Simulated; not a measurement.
# Settings compared: LaN

The command:

```bash
dft run input.yaml --threads 1 --pin off --max-ram 2560MiB --backend cpu --events-out ev --progress --plain --runs-dir out
```

Input:

```yaml
crystal:
  lattice:
    - [3.414323, 0.0, 0.0]
    - [0.0, 3.414323, 0.0]
    - [0.0, 0.0, 3.414323]
  atoms:
    - { symbol: La, position: [0.5, 0.5, 0.5] }
    - { symbol: "N", position: [0.0, 0.0, 0.0] }
  symmetry: { tolerance: 0.0003 }
kpoints:
  mp_grid: { grid: [5, 5, 5], shift: [0, 0, 0] }
magnetization:
  spin_polarized: false
scf:
  occupations: { method: fermi_dirac, width: 0.0853 }
hamiltonian:
  pseudopotentials: { kind: paw }
  xc: pbe
basis:
  ecutwfc: 420
output:
  forces: true
  stress: true
  eigenvalues: true
  write_density: true
  write_potential: true
  elf: true
  volumetric_format: npy
```

Origin of the cell: a known structure type with other elements, at an estimated volume, so it need not be a known compound.

Output of this run (shortened):

```
Pseudopotentials: kind: paw
Pseudopotential: La, paw, valence charge 11, recommended cutoff 420 eV (normal), La.paw
Pseudopotential: N, paw, valence charge 5, recommended cutoff 420 eV (normal), N.paw
Functional definition: PBE
  exchange = pbe_x(kappa = kappa, mu = beta*pi^2/3)
  correlation = pbe_c(beta = beta)
Crystal: 2 atoms, lattice volume = 39.803 Å³
Basis set: ecut = 420 eV, 751 PW (Γ), exchange–correlation on 48×48×48 points (8 copies of the dense FFT grid, shifted against one another)
Bands: 12, of which v1, the nominal top of the filled ones, is band 8 counted from 1 (7 counted from 0)
Symmetry: 48 space group operations
Space group: Pm-3m (ITA 221), of the structure as read, at distance tolerance 1.0e-3 Å
k-points: 10 of 125
[… 4 lines left out …]
Initial density: superposition of atomic densities (neutral atoms: chi_scale 0, normalization atom), corrected by the library's trained network
Functional: x = pbe(κ = 0.804, μ = 0.219515), c = pbe(β = 0.066725)
SCF iter   1: F=—  HF=-6634.979109 eV  Δρ=8.59e-3  dr2=4.72e-2
SCF iter   2: F=—  HF=-6634.975733 eV  Δρ=3.61e-3  dr2=8.18e-3
SCF iter   3: F=—  HF=-6634.975962 eV  Δρ=5.35e-4  dr2=1.83e-4
SCF iter   4: F=—  HF=-6634.976003 eV  Δρ=1.18e-4  dr2=9.20e-6
SCF iter   5: F=—  HF=-6634.976052 eV  Δρ=1.79e-5  dr2=6.49e-8
SCF iter   6: F=-6634.976052 eV  HF=-6634.976052 eV  Δρ=1.87e-6  dr2=8.39e-10
SCF 1 converged in 6 iterations: F = -6634.976052 eV  dr2 = 8.39e-10
SCF converged after 6 iterations
Free energy (F): -6634.976052 eV
Harris-Foulkes:  -6634.976052 eV  (|F-HF|=8.59e-10)
Internal energy: -6634.948954 eV  (E = F + TS)
E sigma→0 (E₀):  -6634.962503 eV
Entropy (-TS):   -0.027098 eV (-13.549 meV/atom)
Fermi energy:    11.132019 eV
--- Per-component energies (eV) ---
  E_band       = -13.637078
  E_kinetic    = 312.385191
  E_local      = -414.150089  (includes V_loc(G=0)·N_el)
  E_nonlocal   = 142.679908
  E_hartree    = 124.506579
  E_xc         = -196.985281
  E_vxc        = -220.685818  (∫ρ·V_xc dr)
  E_paw        = -5543.845481  (= ΣΔE_a)
  E_vpaw       = -82.879859  (= ΣTr[D̂ρ^β])
  E_aug_tail   = 0.000084  (compensation charges beyond the density's cutoff)
  E_ewald      = -1059.539866
  E_smearing   = -0.027098  (= −TS)
  Σ components = -6634.976052   (vs F -6634.976052, Δ=0.00e0)
--- Forces (eV/Å), atoms counted from 1 ---
  atom   1  La     0.000000    -0.000000     0.000000
  atom   2  N      0.000000     0.000000     0.000000
  max |Σ_I F_I| component: 0.0 eV/Å
--- Stress (GPa, compression-positive) ---
      -17.065847       0.000000       0.000000
       -0.000000     -17.065847       0.000000
        0.000000       0.000000     -17.065847
  P = ⅓ Tr σ = -17.0658 GPa (-170.658 kbar)
```

The same input was run again with these changes:

1. `scf.occupations.method` fermi_dirac → methfessel_paxton; `scf.occupations.width` 0.0853 → 0.025; `scf.mixing.algorithm` default → broyden; `scf.mixing.beta` default → 0.9; `scf.mixing.ndim` default → 2; `scf.algorithm` default → direct_min
2. `basis.xc_grid` default → 3; `crystal.symmetry` { tolerance: 0.0003 } → { detect: false }
3. `scf.convergence.dr2_threshold` default → 1.0e-08; `hamiltonian.pseudopotentials` { kind: paw } → { kind: nc }; `hamiltonian.hubbard` default → { sites: [{ species: La, l: f, u_eff: 5.0 }], double_counting: fll }
4. `magnetization` { spin_polarized: false } → { spin_polarized: true, spin_orbit: true }; `hamiltonian.pseudopotentials` { kind: paw } → { kind: nc }; `scf.max_iter` default → 75; typed moments: none

| run | end | SCF iterations | P (GPa) | max force component (eV/Å) | gap on mesh (eV) | moment (μB) | ΔE(σ→0) (meV/atom) |
| --- | --- | --- | --- | --- | --- | --- | --- |
| base | converged | 6 | -17.07 | 0.000 | none | – | 0 |
| 1 | converged | 9 | -17.07 | 0.000 | none | – | 1.05 |
| 2 | converged | 6 | -17.07 | 0.000 | none | – | -0.01 |
| 3 | converged | 10 | -11.03 | 0.000 | none | – | – |
| 4 | input refused | 0 | – | – | – | – | – |

Energies are compared only where functional, datasets, charge and starting cell are the same.

Caveats of the base run: no spin, though holes on the anions or broken bonds may carry moments; no spin-orbit coupling, though heavy elements are present; the k mesh is coarse if the cell is a metal.

Run 3: the cutoff lies below the datasets' advice.

The base run took 1.2 s of wall time on 1 CPU thread(s) of a shared host, from the program's own first density.
